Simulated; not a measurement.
An input:

```yaml
crystal:
  lattice:
    - [-1.6187632803, 1.6187632803, 1.6187632803]
    - [1.6187632803, -1.6187632803, 1.6187632803]
    - [1.6187632803, 1.6187632803, -1.6187632803]
  atoms:
    - { symbol: Nb, position: [0.0, 0.0, 0.0] }
hamiltonian:
  xc: rpbe
  pseudopotentials:
    kind: paw
    paw:
      Nb: "pseudopotentials/Nb.paw"
basis:
  ecutwfc: 420
  fft_grid_basis: typed
kpoints:
  mp_grid: { grid: [22, 22, 22], shift: [0, 0, 0] }
magnetization:
  spin_polarized: false
scf:
  occupations: { method: fermi_dirac, width: 0.1 }
output:
  stress: true
```

Terminal output

```
Engine: dft, aarch64-unknown-linux-gnu
Pseudopotentials: kind: paw
Pseudopotential: Nb, paw, valence charge 13, recommended cutoff 420 eV (normal) 
Functional definition: RPBE
  parameter kappa = 0.804
  parameter beta = 0.06672455060314922
  exchange = rpbe_x(kappa = kappa, mu = beta*pi^2/3)
  correlation = pbe_c(beta = beta)
Crystal: 1 atoms, lattice volume = 16.967 Å³
Basis set: ecut = 420 eV, 321 PW (Γ)
Bands: 11, of which v1, the nominal top of the filled ones, is band 7 counted from 1 (6 counted from 0)
Symmetry: 48 space group operations
Space group: Im-3m (ITA 229), of the structure as read, at distance tolerance 2.6e-5 Å
k-points: 328 of 10648
Non-local potential: Nb, projectors of the file, l = 0: 3, l = 1: 2, l = 2: 2, l = 3: 1
PAW form: soft (Blöchl's): semilocal exchange-correlation on the pseudo side does not see the compensation charge
PAW frozen core: Nb, regenerated for the run's functional, and the local potential with it (the file was generated under x = pbe(κ = 0.804, μ = 0.2195149727645171), c = pbe(β = 0.06672455060314922))
PAW one-centre angular grid: Nb, 590 points (default); XC on 64 Gauss nodes
Initial density: superposition of atomic densities (neutral atoms: chi_scale 0, normalization atom), corrected by the library's trained network
Initial wavefunctions: pseudopotential atomic-orbital guess
Functional: x = rpbe, c = pbe(β = 0.06672455060314922)
SCF iter   1: F=—  HF=-4559.134628 eV  |F-HF|=—  |Δ(HF+E_count)|=         —  Δρ=4.67e-3  dr2=2.05e-3  ethr=1.77e-3  ⟨swp⟩=5.0  Hψ=20951  notcnv=0
SCF iter   2: F=—  HF=-4559.134415 eV  |F-HF|=—  |Δ(HF+E_count)|=   2.14e-4  Δρ=1.98e-3  dr2=2.64e-4  ethr=1.58e-5  ⟨swp⟩=2.2  Hψ=7547  notcnv=0
SCF iter   3: F=—  HF=-4559.134468 eV  |F-HF|=—  |Δ(HF+E_count)|=   5.32e-5  Δρ=5.24e-4  dr2=2.04e-5  ethr=2.03e-6  ⟨swp⟩=1.0  Hψ=3594  notcnv=0
SCF iter   4: F=—  HF=-4559.134472 eV  |F-HF|=—  |Δ(HF+E_count)|=   4.23e-6  Δρ=2.69e-5  dr2=2.10e-8  ethr=1.57e-7  ⟨swp⟩=1.8  Hψ=4362  notcnv=0
iter 5 did not close the SCF: its close was put off for the readings that it lacked (scf_convergence_deferred on its scf_iter line)
SCF iter   5: F=-4559.134472 eV  HF=-4559.134472 eV  |F-HF|=2.68e-10  |Δ(HF+E_count)|=   3.39e-8  Δρ=2.84e-6  dr2=7.05e-10  ethr=1.62e-10  ⟨swp⟩=2.0  Hψ=5820  notcnv=0
SCF iter   6: F=-4559.134472 eV  HF=-4559.134472 eV  |F-HF|=1.55e-11  |Δ(HF+E_count)|=  1.94e-10  Δρ=7.60e-7  dr2=2.27e-11  ethr=5.43e-12  ⟨swp⟩=1.3  Hψ=9216  notcnv=0
SCF 1 converged in 6 iterations: F = -4559.134472 eV  dr2 = 2.27e-11
SCF converged after 6 iterations
Free energy (F): -4559.134472 eV
Harris-Foulkes:  -4559.134472 eV  (|F-HF|=1.55e-11)
Internal energy: -4559.088636 eV  (E = F + TS)
E sigma→0 (E₀):  -4559.111554 eV
Entropy (-TS):   -0.045836 eV (-45.836 meV/atom)
Fermi energy:    19.136490 eV
--- Per-component energies (eV) ---
  E_band       = -49.735966
  E_kinetic    = 397.881617
  E_local      = -657.435259  (includes V_loc(G=0)·N_el)
  E_nonlocal   = 119.381566
  E_hartree    = 206.071618
  E_xc         = -176.885308
  E_vxc        = -214.458285  (∫ρ·V_xc dr)
  E_paw        = -3080.272111  (= ΣΔE_a)
  E_vpaw       = -107.248883  (= ΣTr[D̂ρ^β])
  E_aug_tail   = 0.000007  (compensation charges beyond the density's cutoff)
  E_ewald      = -1367.744838
  E_core_change = -0.085928  (= ΣΔE_core)
  E_smearing   = -0.045836  (= −TS)
  E_closure    = -0.000000  (closes the sum)
  Σ components = -4559.134472   (vs F -4559.134472, Δ=0.00e0)
--- Stress (GPa, compression-positive) ---
       16.115789      -0.000000      -0.000000
       -0.000000      16.115789      -0.000000
       -0.000000       0.000000      16.115789
  P = ⅓ Tr σ = 16.1158 GPa (161.158 kbar)
```

Run time: a run of the RPBE equation of state behind this needed 1.6 s on 4 threads (processor not recorded). The program was a development build.
